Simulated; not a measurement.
## Two states of TiO

```
CELL_PARAMETERS angstrom
4.45284 2.22642 2.22642
2.22642 4.45284 2.22642
2.22642 2.22642 4.45284
ATOMIC_POSITIONS crystal
Ti 0.00000 0.00000 0.00000
Ti 0.50000 0.50000 0.50000
O 0.25000 0.25000 0.25000
O 0.75000 0.75000 0.75000
```

Level: PBE, with U_eff = 4.17 eV on atom 1 d, U_eff = 4.17 eV on atom 2 d (all-electron-ortho-atomic projectors); 420 eV; 7×7×7 Γ-centred mesh; fermi-dirac occupations (width 0.0738 eV); the program, fixed geometry.

State A: Ti1 up, Ti2 up (collinear spin). State B: Ti1 up, Ti2 down (collinear spin).

Q: Compare the two self-consistent states.

A: State B is lower by 75.8 meV an atom at zero smearing.

```json
{"state": "A", "free energy (meV/atom)": "75.8", "largest moment in a small sphere (μB)": "1.41", "net moment (μB/cell)": "4.00", "gap on mesh (eV)": "0.70", "pressure (GPa)": "12.7", "largest force (eV/Å)": "0.00"}
{"state": "B", "free energy (meV/atom)": "0.0", "largest moment in a small sphere (μB)": "1.36", "net moment (μB/cell)": "0.00", "gap on mesh (eV)": "1.36", "pressure (GPa)": "8.6", "largest force (eV/Å)": "0.00"}
```

Origin: a known structure type with other elements, at an estimated volume, so it need not be a known compound. Caveats: an odd or shifted mesh can miss the band edges, so this level's true gap may be smaller; atoms or cell far from equilibrium.

Time and hardware: of two timed runs behind this (inputs of 4 atoms), the shorter needed 1.8 min of wall time and the longer 2.2 min, on one thread (processor not recorded). The program was a development build.
